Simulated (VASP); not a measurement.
# GaP (F-43m) in VASP: notebook

The runs below take GaP through relaxation of cell and atoms, with LDA.

Program: VASP 6.6.1. These are calculated values, not measurements. Logs are shortened: lines on timing, memory, paths and dates and some standing lists are left out, and cuts for length are marked.

### 1 The crystal as given

Symmetry: F-43m, No. 216, cubic system. Conventional cell: a = 5.451 Å, b = 5.451 Å, c = 5.451 Å, α = 90.00°, β = 90.00°, γ = 90.00°. Ga (site symmetry -43m) has 4 P at 2.36 Å as nearest neighbours. Around P (site symmetry -43m) lie 4 Ga at 2.36 Å.

The cell was built by a generator and needn't be a form met in nature.

### 2 Relaxation of cell and atoms, LDA

The input, INCAR:

```
ALGO = Normal
EDIFF = 1E-6
EDIFFG = -0.01
ENCUT = 600
GGA = CA
IBRION = 2
ISIF = 3
ISMEAR = 0
LASPH = True
LCHARG = False
LREAL = False
LWAVE = False
NELM = 80
NSW = 90
PREC = Accurate
SIGMA = 0.03
```

The input, KPOINTS:

```
k-points
0
Gamma
  8 8 8
```

The input, POSCAR:

```
GaP
1.0
    0.0000000000      2.7252500000      2.7252500000
    2.7252500000      0.0000000000      2.7252500000
    2.7252500000      2.7252500000      0.0000000000
Ga P
1 1
Direct
    0.0000000000      0.0000000000      0.0000000000
    0.2500000000      0.2500000000      0.2500000000
```

Potentials or basis: VASP PAW LDA potentials, release 64 (Ga_d, P).

Started as:

```sh
$ cat potpaw_LDA.64/Ga_d/POTCAR potpaw_LDA.64/P/POTCAR > POTCAR
$ mpirun -np 1 vasp_std > vasp.out
```

OUTCAR:

```text
EDIFF = 1E-6
   EDIFFG = -0.01
   ENCUT = 600
   GGA = CA
   IBRION = 2
   ISIF = 3
   ISMEAR = 0
   LASPH = True
   LREAL = False
   NELM = 80
   NSW = 90
   PREC = Accurate

 ion  position               nearest neighbor table
   1  0.000  0.000  0.000-   2 2.36   2 2.36   2 2.36   2 2.36
   2  0.250  0.250  0.250-   1 2.36   1 2.36   1 2.36   1 2.36

  LATTYP: Found a face centered cubic cell.
 ALAT       =     5.4505000000

  Lattice vectors:

 A1 = (   0.0000000000,   2.7252500000,   2.7252500000)
 A2 = (   2.7252500000,   0.0000000000,   2.7252500000)
 A3 = (   2.7252500000,   2.7252500000,   0.0000000000)

Analysis of symmetry for initial positions (statically):
=====================================================================
 Subroutine PRICEL returns:
 Original cell was already a primitive cell.

 Routine SETGRP: Setting up the symmetry group for a
 face centered cubic supercell.

 Subroutine GETGRP returns: Found 24 space group operations
 (whereof 24 operations were pure point group operations)
 out of a pool of 48 trial point group operations.

The static configuration has the point symmetry T_d .

Analysis of symmetry for dynamics (positions and initial velocities):
=====================================================================
 Subroutine PRICEL returns:
 Original cell was already a primitive cell.

 Routine SETGRP: Setting up the symmetry group for a
 face centered cubic supercell.

 Subroutine GETGRP returns: Found 24 space group operations
 (whereof 24 operations were pure point group operations)
 out of a pool of 48 trial point group operations.

The dynamic configuration has the point symmetry T_d .

 Subroutine INISYM returns: Found 24 space group operations
 (whereof 24 operations are pure point group operations),
 and found     1 'primitive' translations

----------------------------------------------------------------------------------------

                                     Primitive cell

  volume of cell :      40.4808

  direct lattice vectors                    reciprocal lattice vectors
     0.000000000  2.725250000  2.725250000    -0.183469406  0.183469406  0.183469406
     2.725250000  0.000000000  2.725250000     0.183469406 -0.183469406  0.183469406
     2.725250000  2.725250000  0.000000000     0.183469406  0.183469406 -0.183469406

  length of vectors
     3.854085511  3.854085511  3.854085511     0.317778334  0.317778334  0.317778334

  position of ions in fractional coordinates (direct lattice)
     0.000000000  0.000000000  0.000000000
     0.250000000  0.250000000  0.250000000

  ion indices of the primitive-cell ions
   primitive index   ion index
                 1           1
                 2           2

----------------------------------------------------------------------------------------

 KPOINTS: k-points

Automatic generation of k-mesh.
 Grid dimensions read from file:
 generate k-points for:    8    8    8

 Generating k-lattice:

  Cartesian coordinates                     Fractional coordinates (reciprocal lattice)
    -0.022933676  0.022933676  0.022933676     0.125000000  0.000000000  0.000000000
     0.022933676 -0.022933676  0.022933676     0.000000000  0.125000000  0.000000000
     0.022933676  0.022933676 -0.022933676     0.000000000  0.000000000  0.125000000

  Length of vectors
     0.039722292  0.039722292  0.039722292

  Shift w.r.t. Gamma in fractional coordinates (k-lattice)
     0.000000000  0.000000000  0.000000000

 Subroutine IBZKPT returns following result:
 ===========================================

 Found     29 irreducible k-points:

 Following reciprocal coordinates:
            Coordinates               Weight
  0.000000  0.000000  0.000000      1.000000
  0.125000  0.000000  0.000000      8.000000
  0.250000  0.000000  0.000000      8.000000
  0.375000  0.000000  0.000000      8.000000
  0.500000  0.000000  0.000000      4.000000
  0.125000  0.125000  0.000000      6.000000
[... 16 lines left out ...]
  0.500000  0.250000  0.125000     48.000000
 -0.375000  0.250000  0.125000     24.000000
 [... further k-points ...]
   k-points           NKPTS =     29   k-points in BZ     NKDIM =     29   number of bands    NBANDS=     13
   number of dos      NEDOS =    301   number of ions     NIONS =      2
   total plane-waves  NPLWV =  32768
   dimension x,y,z NGX =    32 NGY =   32 NGZ =   32
   dimension x,y,z NGXF=    64 NGYF=   64 NGZF=   64
   ions per type =               1   1
   NGX,Y,Z   is equivalent  to a cutoff of  13.80, 13.80, 13.80 a.u.
   NGXF,Y,Z  is equivalent  to a cutoff of  27.61, 27.61, 27.61 a.u.
 SYSTEM =  unknown system
   PREC   = accura    normal or accurate (medium, high low for compatibility)
   ISTART =      0    job   : 0-new  1-cont  2-samecut
   ICHARG =      2    charge: 1-file 2-atom 10-const
   ISPIN  =      1    spin polarized calculation?
   LNONCOLLINEAR =      F non collinear calculations
   LSORBIT =      F    spin-orbit coupling
   LASPH  =      T    aspherical Exc in radial PAW
   ENCUT  =  600.0 eV  44.10 Ry    6.64 a.u.   7.70  7.70  7.70*2*pi/ulx,y,z
   NELM   =     80;   NELMIN=  2; NELMDL= -5     # of ELM steps
   EDIFF  = 0.1E-05   stopping-criterion for ELM
   LREAL  =      F    real-space projection
   EDIFFG = -.1E-01   stopping-criterion for IOM
   NSW    =     90    number of steps for IOM
   IBRION =      2    ionic relax: 0-MD 1-quasi-New 2-CG
   NFREE  =      1    steps in history (QN), initial steepest desc. (CG)
   ISIF   =      3    stress and relaxation
   ISYM   =      2    0-nonsym 1-usesym 2-fastsym
   POTIM  = 0.5000    time-step for ionic-motion
   TEBEG  =    0.0;   TEEND  =   0.0 temperature during run
   PSTRESS=    0.0 pullay stress
   NELECT =      18.0000    total number of electrons
   NUPDOWN=      -1.0000    fix difference up-down
   EMIN   =  10.00;   EMAX   =-10.00  energy-range for DOS
   EFERMI =   0.00;   METHOD = LEGACY
   ISMEAR =     0;   SIGMA  =   0.03  broadening in eV -4-tet -1-fermi 0-gaus
   EFERMI_NEDOS =   21; number of points for ismear=-14 and -15
   IALGO  =     38    algorithm
   IMIX   =      4    mixing-type and parameters
     AMIX     =   0.40;   BMIX     =  1.00
     AMIX_MAG =   1.60;   BMIX_MAG =  1.00
  volume/ion in A,a.u.               =      20.24       136.59
  Fermi-wavevector in a.u.,A,eV,Ry     =   1.249538  2.361284 21.243377  1.561344
  Thomas-Fermi vector in A             =   2.383574
   LORBIT       =      0    0 simple, 1 ext, 2 COOP (PROOUT), +10 PAW based schemes
   GGA     = CA    functional components
   LHFCALC =     F    Hartree Fock is set to
   AEXX    =    0.0000 exact exchange contribution
   IVDW    =     0    specifies the selected vdW correction
   LEPSILON=     F    determine dielectric tensor
   LRPA    =     F    only Hartree local field effects (RPA)
 conjugate gradient relaxation of ions
 non-spin polarized calculation
 Gauss-broadening in eV      SIGMA  =   0.03
  energy-cutoff  :      600.00
  volume of cell :       40.48
 maximum number of plane-waves:      1365
   NGX = 15   NGY = 15   NGZ = 15

--------------------------------------- Ionic step        1  -------------------------------------------

 number of electron      18.0000003 magnetization

 Free energy of the ion-electron system (eV)
  ---------------------------------------------------
  ext. energy  EPLUGINS =         0.00000000
  ---------------------------------------------------
  free energy    TOTEN  =       -10.44028115 eV

  energy without entropy =      -10.44028115  energy(sigma->0) =      -10.44028115

------------------------ aborting loop because EDIFF is reached ----------------------------------------

  FORCE on cell =-STRESS in cart. coord.  units (eV):
  Direction    XX          YY          ZZ          XY          YZ          ZX
  --------------------------------------------------------------------------------------
  -------------------------------------------------------------------------------------
  Total       -0.6781887     -0.6781887     -0.6781887     -0.0000000     -0.0000000      0.0000000
  in kB      -26.8418270    -26.8418270    -26.8418270     -0.0000000     -0.0000000      0.0000000
  external PRESSURE =     -26.8418270 kB  Pullay stress =       0.0000000 kB
[... 57 lines left out ...]
  energy  without entropy=      -10.4475477785  energy(sigma->0) =      -10.44754778

--------------------------------------- Ionic step        3  -------------------------------------------

 number of electron      18.0000007 magnetization

 Free energy of the ion-electron system (eV)
  ---------------------------------------------------
  ext. energy  EPLUGINS =         0.00000000
  ---------------------------------------------------
  free energy    TOTEN  =       -10.45108724 eV

  energy without entropy =      -10.45108724  energy(sigma->0) =      -10.45108724

 E-fermi :   5.0023     XC(G=0): -10.3056

 val. band max:        4.8363504738   @ k =   0.0000   0.0000   0.0000
 cond. band min:       6.2681961770   @ k =   0.5000   0.5000   0.0000
 fundamental gap:      1.4318457032
 Fermi energy:         5.0022883803

 k-point     1 :       0.0000    0.0000    0.0000
  band No.  band energies     occupation
      1      -9.9280      2.00000
      2      -9.9280      2.00000
      3      -9.9280      2.00000
      4      -9.8201      2.00000
      5      -9.8201      2.00000
      6      -7.9151      2.00000
      7       4.8364      2.00000
      8       4.8364      2.00000
      9       4.8364      2.00000
     10       6.7363      0.00000
     11       8.6199      0.00000
     12       8.6199      0.00000
     13       8.6199      0.00000
[... 353 lines left out ...]
 k-point    24 :      -0.3750    0.2500    0.1250
  band No.  band energies     occupation
      1     -10.0197      2.00000
      2      -9.8949      2.00000
      3      -9.8812      2.00000
      4      -9.8261      2.00000
      5      -9.8121      2.00000
      6      -5.2953      2.00000
      7      -1.8127      2.00000
      8       1.4770      2.00000
      9       2.7890      2.00000
     10       8.2706      0.00000
     11       8.9883      0.00000
     12      11.2969      0.00000
     13      12.7350      0.00000

 [... further k-points ...]
[... 5 lines left out ...]
  --------------------------------------------------------------------------------------
  -------------------------------------------------------------------------------------
  Total       -0.0180888     -0.0180888     -0.0180888     -0.0000000      0.0000000     -0.0000000
  in kB       -0.7389244     -0.7389244     -0.7389244     -0.0000000      0.0000000     -0.0000000
  external PRESSURE =      -0.7389244 kB  Pullay stress =       0.0000000 kB
[... 17 lines left out ...]
  FREE ENERGIE OF THE ION-ELECTRON SYSTEM (eV)
  ---------------------------------------------------
  free  energy   TOTEN  =       -10.4510872423 eV

  energy  without entropy=      -10.4510872423  energy(sigma->0) =      -10.45108724

 reached required accuracy - stopping structural energy minimisation
```

Wall time 13 s (1 thread of Intel Xeon Platinum 8559C (Emerald Rapids), shared host); peak memory 0.16 GiB.

What came out:

```yaml
Free_energy: -10.4511 eV
Relaxed_volume: 19.61 Å³/atom
Relaxed_cell: a = 3.814 Å, b = 3.814 Å, c = 3.814 Å, α = 60.00°, β = 60.00°, γ = 60.00°
Space_group_after_relaxing_to_0.05_Å: F-43m (No. 216)
Energy_gained_by_relaxing: 5.4 meV/atom
Ionic_steps: 3
Pressure_after_relaxing: -0.1 GPa
Band_gap_on_the_k_mesh: 1.43 eV, indirect (least direct gap 1.90 eV)
```

Step by step:
| step | energy change (eV) | largest force (eV/Å) | pressure (GPa) | volume (Å³) |
| --- | --- | --- | --- | --- |
| 1 | 0.0000 | 0.0000 | -2.68 | 40.48 |
| 2 | -0.0073 | 0.0000 | 1.68 | 38.53 |
| 3 | -0.0108 | 0.0000 | -0.07 | 39.22 |

Final structure:
```
Ga P
1.0
     0.00000    2.69669    2.69669
     2.69669    0.00000    2.69669
     2.69669    2.69669    0.00000
Ga P
1 1
Cartesian
  0.0000 0.0000 0.0000
  1.3483 1.3483 1.3483
```

A k mesh can miss the band edges.

### 3 Relaxation of cell and atoms, LDA

This run uses another cell than the first one, of 19.61 Å³/atom, 0.969 times its volume.

Changes to INCAR since step 2:

```diff
@@ -1,4 +1,4 @@
 ALGO = Normal
-EDIFF = 1E-6
-EDIFFG = -0.01
+EDIFF = 1E-7
+EDIFFG = -0.005
 ENCUT = 600
```

KPOINTS is that of step 2.

The input, POSCAR:

```
GaP                                     
1.0
   -0.0000000000      2.6966856200      2.6966856200
    2.6966856200      0.0000000000      2.6966856200
    2.6966856200      2.6966856200      0.0000000000
  Ga              P             
     1     1
Direct
     0.0000000000000000    0.0000000000000000    0.0000000000000000
     0.2500000000000000    0.2500000000000000    0.2500000000000000
```

Potentials or basis: VASP PAW LDA potentials, release 64 (Ga_d, P).

Started as:

```sh
$ cat potpaw_LDA.64/Ga_d/POTCAR potpaw_LDA.64/P/POTCAR > POTCAR
$ mpirun -np 1 vasp_std > vasp.out
```

It took 8.1 s on 1 thread of Intel Xeon Platinum 8559C (Emerald Rapids), shared host; peak memory 0.15 GiB.

Results (log left out):

```
Free energy             : -10.4508 eV
Pressure after relaxing : 0.0 GPa
Band gap on the k mesh  : 1.43 eV, indirect (least direct gap 1.90 eV)
```

Final structure:
```
Ga P
1.0
     0.00000    2.69669    2.69669
     2.69669    0.00000    2.69669
     2.69669    2.69669    0.00000
Ga P
1 1
Cartesian
  0.0000 0.0000 0.0000
  1.3483 1.3483 1.3483
```

Levels at points of the mesh, in eV from the valence-band top:
| k point | band 6 | band 7 | band 8 | band 9 | band 10 | band 11 | band 12 | band 13 |
| --- | --- | --- | --- | --- | --- | --- | --- | --- |
| (0.00, 0.00, 0.00) | -12.75 | 0.00 | 0.00 | 0.00 | 1.90 | 3.78 | 3.78 | 3.78 |
| (0.50, 0.00, 0.00) | -10.56 | -6.89 | -1.18 | -1.18 | 1.61 | 4.62 | 4.62 | 8.11 |
| (0.50, 0.50, 0.00) | -9.60 | -6.99 | -2.82 | -2.82 | 1.43 | 1.65 | 10.69 | 10.69 |

Caveat: the relaxation stopped at its first step, so nothing moved. A k mesh can miss the band edges.
